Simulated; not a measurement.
An input:

```yaml
crystal:
  lattice:
    - [4.2469224303, 0.0, 0.0]
    - [-2.1234612151, 3.6779427125, 0.0]
    - [0.0, 0.0, 2.6033634498]
  atoms:
    - { symbol: Ru, position: [0.0, 0.0, 0.0], spin: 1.0 }
    - { symbol: Ru, position: [0.3333333333, 0.6666666667, 0.5], spin: 1.0 }
    - { symbol: Ru, position: [0.6666666667, 0.3333333333, 0.5], spin: 1.0 }
hamiltonian:
  xc: r2scan
  pseudopotentials:
    kind: paw
    paw:
      Ru: "pseudopotentials/Ru.paw"
basis:
  ecutwfc: 500
  fft_grid_basis: typed
kpoints:
  mp_grid: { grid: [9, 9, 12], shift: [0, 0, 0] }
magnetization:
  spin_polarized: true
scf:
  occupations: { method: fermi_dirac, width: 0.05 }
relax:
  max_steps: 60
  f_tol: 0.01
  cell: {}
```

Output

```
Engine: dft, aarch64-unknown-linux-gnu
Pseudopotentials: kind: paw
Pseudopotential: Ru, paw, valence charge 16, recommended cutoff 500 eV (meta_gga) 
Functional definition: r2SCAN
  parameter k0 = 0.174
  parameter k1 = 0.065
  parameter a1 = 4.9479
  exchange = r2scan_x(k0 = k0, k1 = k1, a1 = a1)
  correlation = r2scan_c
Crystal: 3 atoms, lattice volume = 40.664 Å³
Basis set: ecut = 500 eV, 1023 PW (Γ), exchange–correlation on 128×128×80 points (64 copies of the dense FFT grid, shifted against one another)
Bands: 31, of which v1, the nominal top of the filled ones, is band 24 counted from 1 (23 counted from 0)
Symmetry: 24 space group operations
Space group: P6/mmm (ITA 191), of the structure as read, at distance tolerance 3.4e-5 Å
Magnetic group: BNS 191.233 (UNI 1463), of the structure as read, at distance tolerance 3.4e-5 Å
k-points: 84 of 972
Non-local potential: Ru, projectors of the file, l = 0: 3, l = 1: 2, l = 2: 2, l = 3: 1
PAW form: soft (Blöchl's): semilocal exchange-correlation on the pseudo side does not see the compensation charge
PAW frozen core: Ru, regenerated for the run's functional (the file was generated under x = pbe(κ = 0.804, μ = 0.2195149727645171), c = pbe(β = 0.06672455060314922))
PAW one-centre angular grid: Ru, 590 points (default); XC on 160 Gauss nodes
Initial density: superposition of atomic densities (chi_scale 0.1, normalization cell)
Starting moments: Σ|m| = 3 μB on 3 of 3 sites
Initial wavefunctions: pseudopotential atomic-orbital guess
Functional: x = r2scan, c = r2scan; τ floored in thin density (d = 2e-4 eV/Å³)
SCF iter   1: F=—  HF=-17673.422678 eV  |F-HF|=—  |Δ(HF+E_count)|=         —  Δρ=6.64e-2 (↑6.64e-2 ↓4.91e-2)  dr2=4.70e0  dr2_τ=4.88e-2  dr2_m=1.51e-1  M=1.739 μB ∫|m|=1.745 μB  β_m=0.71  ethr=3.10e-3  ⟨swp⟩=5.2  Hψ=18911  notcnv=0
Mixer restart at iter 1: flushing history
SCF iter   2: F=—  HF=-17671.553097 eV  |F-HF|=—  |Δ(HF+E_count)|=    1.87e0  Δρ=4.03e-2 (↑4.03e-2 ↓3.32e-2)  dr2=1.98e0  dr2_τ=1.95e-2  dr2_m=3.12e-2  M=1.529 μB ∫|m|=1.559 μB  β_m=0.48  ethr=3.10e-3  ⟨swp⟩=2.4  Hψ=9025  notcnv=0  defer=135  κ⁻¹=1.0e0(r=1)
SCF iter   3: F=—  HF=-17671.078299 eV  |F-HF|=—  |Δ(HF+E_count)|=   4.75e-1  Δρ=1.07e-2 (↑1.07e-2 ↓1.00e-2)  dr2=9.51e-2  dr2_τ=1.55e-3  dr2_m=4.67e-3  M=1.162 μB ∫|m|=1.267 μB  β_m=0.73  ethr=3.10e-3  ⟨swp⟩=2.5  Hψ=9646  notcnv=0  defer=135  κ⁻¹=4.1e-2(r=2)
SCF iter   4: F=—  HF=-17671.302862 eV  |F-HF|=—  |Δ(HF+E_count)|=         —  Δρ=1.47e-2 (↑1.47e-2 ↓1.40e-2)  dr2=1.84e-2  dr2_τ=8.21e-3  dr2_m=6.45e-2  M=0.531 μB ∫|m|=0.662 μB  β_m=0.64  ethr=1.98e-4  ⟨swp⟩=2.4  Hψ=9560  notcnv=0  defer=134
...
the starting moments were not kept: the SCF closed with an absolute magnetisation of 7.4e-8 μB, where they sum to 3 μB in size (3 sites). That is at most 0.1 of that sum. Measured as dr2_m measures the in/out step, that magnetisation stands 1.2e-15 eV from none, at or under the dr2_threshold of 3.0e-11 eV: it is no larger than a step whose dr2_m would equal this threshold.
SCF 6 converged in 13 iterations: F = -17671.332570 eV  dr2 = 1.07e-11
relax step   6: F+E_penalty+E_count = -17671.33256996 eV  Δ(F+E_penalty+E_count) = -6.008e-4 eV  max|allowed force component| = 1.850e-17 eV/Å  Δτ_max = 0.0000 Å  P = +0.013 GPa  Ω = 41.459 Å³  stress off target by 2.26e-2 GPa  SCF on the basis re-selected at this cell (its energy is not comparable with the rows above)  (13 SCF iters)
basis re-selected at this cell: Δ(F+E_penalty+E_count) = -6.008e-4 eV, ΔP = +0.012 GPa vs the last step (what re-selecting the basis moved, of the pressure what is left beyond the Pulay correction that the steps carried, after the strain that the cell walked since its last selection, with what the two solves' SCF thresholds leave and, on support functions, any second-order correction that the steps lacked; it is no measure of the basis error at this ecutwfc). This SCF's stress stands 2.26e-2 GPa from its target on what of the cell is left free (relax.cell.stress_tol is 5.00e-2 GPa) and its largest allowed force component is 1.85e-17 eV/Å (relax.f_tol is 1.00e-2 eV/Å): within both
SCF converged after 13 iterations
Stability not checked: this state was not tested for a lower state beside it, because the mixer in use, unlike msr1, does not test its closes by its own steps (another_mixer; see scf.mixing.algorithm and scf.lower_state_search)
Magnetization: -0.0000 μB (24.0000 up, 24.0000 down)
Absolute magnetization: 0.0000 μB (∫|ρ↑−ρ↓|, with the PAW one-centre terms)
Spin contamination: 0.0000 ħ² per cell (⟨S²⟩ above its minimum at these occupations)
Per-site moments (μB) at R_I (Å): [(1.1466259100778268e-8, 1.0988456641785005), (-2.760122482920416e-8, 1.0096003868142607), (-2.760122488234012e-8, 1.0096003868142607)]
Free energy (F): -17671.332570 eV
Harris-Foulkes:  -17671.332570 eV  (|F-HF|=7.28e-12)
Internal energy: -17671.305350 eV  (E = F + TS)
E sigma→0 (E₀):  -17671.318960 eV
Entropy (-TS):   -0.027220 eV (-9.073 meV/atom)
Fermi energy:    23.099576 eV
--- Per-component energies (eV) ---
  E_band       = -227.671269
  E_kinetic    = 1542.752980
  E_local      = -3853.644457  (includes V_loc(G=0)·N_el)
  E_nonlocal   = 1030.016957
  E_hartree    = 1241.375799
  E_xc         = -552.191683
  E_vxc        = -799.904961  (∫ρ·V_xc dr)
  E_paw        = -10437.203678  (= ΣΔE_a)
  E_vpaw       = -685.936164  (= ΣTr[D̂ρ^β])
  E_aug_tail   = 0.000267  (compensation charges beyond the density's cutoff)
  E_vtau       = 56.292515  (kinetic-family band-sum trace: ∫τ·v_τ [+ j·A + Jᵃ·Aᵃ] dr)
  E_ewald      = -6641.478668
  E_core_change = -0.932867  (= ΣΔE_core)
  E_smearing   = -0.027220  (= −TS)
  E_closure    = 0.000000  (closes the sum)
  Σ components = -17671.332570   (vs F -17671.332570, Δ=0.00e0)
--- Forces (eV/Å), atoms counted from 1 ---
  atom   1  Ru     0.00000000     0.00000000     0.00000000
  atom   2  Ru     0.00000000    -0.00000000     0.00000000
  atom   3  Ru    -0.00000000     0.00000000     0.00000000
  max |Σ_I F_I| component: 4.63e-18 eV/Å
--- Stress (GPa, compression-positive) ---
        0.007476       0.000000       0.000000
        0.000000       0.007476       0.000000
        0.000000       0.000000       0.022581
  P = ⅓ Tr σ = 0.0125 GPa (0.125 kbar)
--- Relaxed structure (5 steps of the walk, 5 accepted, 1 SCFs on fresh bases) ---
  F+E_penalty+E_count = -17671.33256996 eV   max|allowed force component| = 1.850e-17 eV/Å   (the final SCF, on the basis selected at the relaxed cell)
  cell:  # Å, volume = 41.4587 Å³
    - [4.239222218917555, -2.88151147537802e-11, 0.0]
    - [-2.119611109433823, 3.671274133884447, 0.0]
    - [0.0, 0.0, 2.663868276796365]
  atoms:
    - { symbol: Ru, position: [3.5199988828219906e-35, 3.636411589044531e-36, 0.0] }
    - { symbol: Ru, position: [0.33333333333333326, 0.6666666666666665, 0.49999999999999994] }
    - { symbol: Ru, position: [0.6666666666666666, 0.33333333333333326, 0.49999999999999994] }
```

Launched by

```sh
dft run input.yaml --threads 2 --pin off --max-ram 6144MiB --backend cpu --events-out ev --progress --plain --runs-dir out
```

On 2 threads of Arm Neoverse V2 (shared host) this took about 120 s of wall time and 240 s of CPU time, with 0.55 GiB at the peak.
